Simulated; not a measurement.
Molecular dynamics of ThAs2 (UAs2-type structure)

The computed numbers are results of PBE, scalar-relativistic (no spin polarisation) in a plane-wave PAW code at 420 eV, Γ-centred 2×4×2 mesh, 0.05 eV Gaussian smearing. The datasets are the program's generated set soft_2.

The start was a prototype's sites filled with these elements; the Crystallography Open Database holds the compound in this structure.

A 2×1×1 supercell of the relaxed crystal (12 atoms) starts from its ideal positions with Maxwell–Boltzmann velocities for 900 K; NVT with a Langevin thermostat, time step 2.0 fs.

```xyz
12
Lattice="8.259 0.000 0.000 0.000 4.129 0.000 0.000 0.000 8.535" Properties=species:S:1:pos:R:3 pbc="T T T"
Th    2.065    0.000    2.411
Th    0.000    2.065    6.124
As    2.065    0.000    5.466
As    0.000    2.065    3.069
As    0.000    0.000    0.000
As    2.065    2.065    0.000
Th    6.194    0.000    2.411
Th    4.129    2.065    6.124
As    6.194    0.000    5.466
As    4.129    2.065    3.069
As    4.129    0.000    0.000
As    6.194    2.065    0.000
```

Q: How do temperature, potential energy and pressure develop over the first steps?

A: Kinetic energy flows into the lattice: the temperature goes from 825 K to a minimum of 448 K at 36 fs and stands at 508 K after 40 fs, with the potential energy 56 meV/atom over the start. Starting from the bottom of their wells, the modes swing together and trade kinetic for potential energy, and the thermostat adds or takes energy besides: kinetic plus potential energy has changed by 15 meV/atom at the last step. On so few atoms its random kicks make the temperature jump from step to step. The run is far too short for thermal averages. The temperature counts 3N degrees of freedom, and the pressure holds the kinetic part.

| t (fs) | T (K) | E_pot − E_pot(0) (meV/atom) | P (GPa) | rms shift (Å) |
| --- | --- | --- | --- | --- |
| 0.0 | 825 | 0.0 | 0.02 | 0.000 |
| 4.0 | 793 | 1.3 | 0.02 | 0.019 |
| 8.0 | 802 | 4.5 | 0.08 | 0.037 |
| 12.0 | 767 | 9.3 | 0.15 | 0.054 |
| 16.0 | 772 | 15.5 | 0.27 | 0.071 |
| 20.0 | 681 | 22.8 | 0.37 | 0.088 |
| 24.0 | 507 | 29.9 | 0.42 | 0.102 |
| 28.0 | 527 | 37.0 | 0.58 | 0.115 |
| 32.0 | 593 | 43.9 | 0.77 | 0.127 |
| 36.0 | 448 | 50.0 | 0.83 | 0.138 |
| 40.0 | 508 | 55.7 | 0.99 | 0.148 |

Positions (Å) and forces (eV/Å) at t = 32.0 fs:

```xyz
12
Lattice="8.259 0.000 0.000 0.000 4.129 0.000 0.000 0.000 8.535" Properties=species:S:1:pos:R:3:forces:R:3 pbc="T T T"
Th    2.074   -0.061    2.450    0.193    0.328   -0.008
Th   -0.065    2.154    6.110    0.533   -0.612   -0.362
As    2.188   -0.026    5.480   -1.179    0.274    0.025
As    0.087    2.061    3.097   -0.687   -0.166   -0.050
As   -0.024   -0.085   -0.107    0.056    0.570    0.749
As    2.032    1.926    0.083   -0.055    0.294   -0.464
Th    6.178   -0.019    2.400    0.366    0.113    0.275
Th    4.111    2.060    6.125    0.209    0.442    1.077
As    6.118    0.079    5.403    0.539   -0.375    0.221
As    4.138    2.108    3.277    0.040   -0.369   -1.321
As    4.137    0.191    0.027   -0.065   -0.645    0.128
As    6.177    1.999    0.044    0.051    0.146   -0.270
```

It ran for 57 s on 8 threads of AMD EPYC 9B14 (Zen 4), on a shared host, peak memory 1.5 GiB.

Spin–orbit coupling, which matters for such heavy elements, is left out. The k-mesh is coarse, so small energy differences aren't converged.
